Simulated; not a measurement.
Gd vacancy in GdRh5, calculated

Computed with a plane-wave PAW code (scalar-relativistic, PAW set soft_2): PBEsol, collinear spin, 420 eV cutoff, k-mesh 3×3×3.

The relaxed host crystal (no gap at this level of theory):

```cif
data_structure
_symmetry_space_group_name_H-M 'P 1'
_symmetry_Int_Tables_number 1
_cell_length_a 5.1620
_cell_length_b 5.1620
_cell_length_c 4.2697
_cell_angle_alpha 90.000
_cell_angle_beta 90.000
_cell_angle_gamma 120.000
_cell_volume 98.53
loop_
_atom_site_label
_atom_site_type_symbol
_atom_site_fract_x
_atom_site_fract_y
_atom_site_fract_z
_atom_site_occupancy
Gd1 Gd 0.00000 0.00000 0.00000 1
Rh1 Rh 0.33333 0.66667 0.00000 1
Rh2 Rh 0.66667 0.33333 0.00000 1
Rh3 Rh 0.50000 0.00000 0.50000 1
Rh4 Rh 0.50000 0.50000 0.50000 1
Rh5 Rh 0.00000 0.50000 0.50000 1
```

Supercell of 18 atoms, rows of the matrix [[1,0,-1],[-1,-1,-1],[0,1,-1]] times the cell vectors; Gd vacancy at (0.000, 0.000, 0.000) in fractions of the cell above. Atoms are relaxed at the host's cell. The cell loses 1 of its 3 Gd, so this is a heavily defective crystal.

Q: How does the lattice relax around the defect?

A: Distances from the empty Gd site (Å), by shell of the perfect crystal:

| shell | perfect crystal | relaxed, charge 0 |
| --- | --- | --- |
| 6 Rh | 2.98 | 2.63 |

```tsv
charge	moment of the cell (μB)	gap of the cell on the mesh (eV)
0	13.71	0.00
```

At charge 0 the unpaired electrons sit on atoms with moments (μB): 2 Gd of 6.95.

No formation energy is given, since most atoms moved, so the host may distort by itself.

Caveats: Gd without a U keeps its half-filled shell, but its 4f levels lie too near the Fermi level; open f or d shells may hold a state above the lowest; most atoms moved far, the host may distort by itself; small supercell, so energies and levels can be off by tenths of an eV; the atoms kept the symmetry of the start, so a distorted state could lie lower.

Wall time of the runs, where recorded: PBEsol single point (18 atoms), 19 s; PBEsol cell relaxation (6 atoms), 54 s; PBEsol relaxation (17 atoms), 79 s. They ran on 8 threads of Arm Neoverse V1. Launch command: `dft run input.yaml --threads 8 --pin off --max-ram 14336MiB --backend cpu --events-out ev --progress --plain --runs-dir out`. Each time covers all that its run computed. The machines were shared, and the program was a development build.
